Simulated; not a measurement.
# Ru (fcc type): a single-point run

Wanted: a converged single-point run for Ru (fcc type), and a check of what comes out.

Method: DFT, PBEsol, all-electron LAPW, scalar-relativistic.

### 1 The starting structure

It takes space group Fm-3m (No. 225, cubic). Conventional cell: a = 3.811 Å, b = 3.811 Å, c = 3.811 Å, α = 90.00°, β = 90.00°, γ = 90.00°. Ru (site symmetry m-3m) is surrounded by 12 Ru at 2.69 Å.

As a file:

```
Ru
1.0
     0.00000    1.90541    1.90541
     1.90541    0.00000    1.90541
     1.90541    1.90541    0.00000
Ru
1
Cartesian
  0.0000 0.0000 0.0000
```

### 2 The calculation

Contents of input.yaml:

```yaml
crystal:
  lattice:
    - [0.0, 1.9054056433, 1.9054056433]
    - [1.9054056433, 0.0, 1.9054056433]
    - [1.9054056433, 1.9054056433, 0.0]
  atoms:
    - { symbol: Ru, position: [0.0, 0.0, 0.0] }
kpoints:
  mp_grid: { grid: [16, 16, 16] }
  band_path:
    path:
      - [0.0, 0.0, 0.0]
      - [0.5, 0.0, 0.5]
      - [0.625, 0.25, 0.625]
      - [0.375, 0.375, 0.75]
      - [0.0, 0.0, 0.0]
      - [0.5, 0.5, 0.5]
      - [0.5, 0.25, 0.75]
      - [0.5, 0.0, 0.5]
    npoints: 5
scf:
  occupations: { method: fermi_dirac, width: 0.05 }
  mixing: { algorithm: broyden, beta: 1.0, ndim: 1, preconditioner: none }
  max_iter: 80
hamiltonian:
  xc: pbesol
  pseudopotentials: { kind: all_electron, lapw: { basis_error: 0.00025 } }
output:
  forces: true
  stress: true
  eigenvalues: true
```

On the command line:

```console
$ dft run input.yaml --threads 1 --pin off --max-ram 2048MiB --backend cpu --events-out ev --progress --plain --runs-dir out
```

What happens when this is run?

This run ends as converged. Convergence says nothing about whether the input makes sense.

The suspect setting: scf.mixing.algorithm is broyden; scf.mixing.beta is 1.0; scf.mixing.ndim is 1; scf.mixing.preconditioner is none. What could go wrong: mixing too aggressive. Here it converged all the same; such a setting changes the road, not the converged state. Several mixing settings were changed at once, so this run can't tell how much each is to blame.

To check: delete scf.mixing.algorithm, scf.mixing.beta, scf.mixing.ndim and scf.mixing.preconditioner (the default then holds).

Timing: of two timed runs behind this, the shorter needed 9.5 s of wall time and the longer 13 s, on one thread (processor not recorded). The program was a development build.
